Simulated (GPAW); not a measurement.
SnGe:

```
Sn Ge
1.0
     0.00000    2.90110    2.90110
     2.90110    0.00000    2.90110
     2.90110    2.90110    0.00000
Sn Ge
1 1
Direct
  0.50000 0.50000 0.50000
  0.00000 0.00000 0.00000
```

The cell was built by a generator and needn't be a form met in nature.

Base run:

| Property | Result |
| --- | --- |
| Program | GPAW 26.7.0 |
| Functional | PBEsol |
| Potentials or basis | PAW data sets generated in the run's folder for this functional |
| Cutoff | 600 eV |
| Basis | pw |
| k mesh | 8 × 8 × 8 |
| Occupations | fermi-dirac, width 0.05 eV |
| Spin | no spin polarisation |

Its results: pressure -3.2 GPa.

The run is repeated on the same cell with these changes: functional from PBEsol to LDA; potentials or basis from PAW data sets generated in the run's folder for this functional to the program's PAW data sets (release 1.2.1) made for this functional. What comes out?

Pressure -4.7 GPa.

Wall times with 2 atoms in the input: LDA band structure, 22 s; PBEsol band structure, 23 s. They ran on one thread of Intel Xeon 6975P-C (Granite Rapids). This isn't a like-for-like benchmark. The hosts were shared with other jobs.
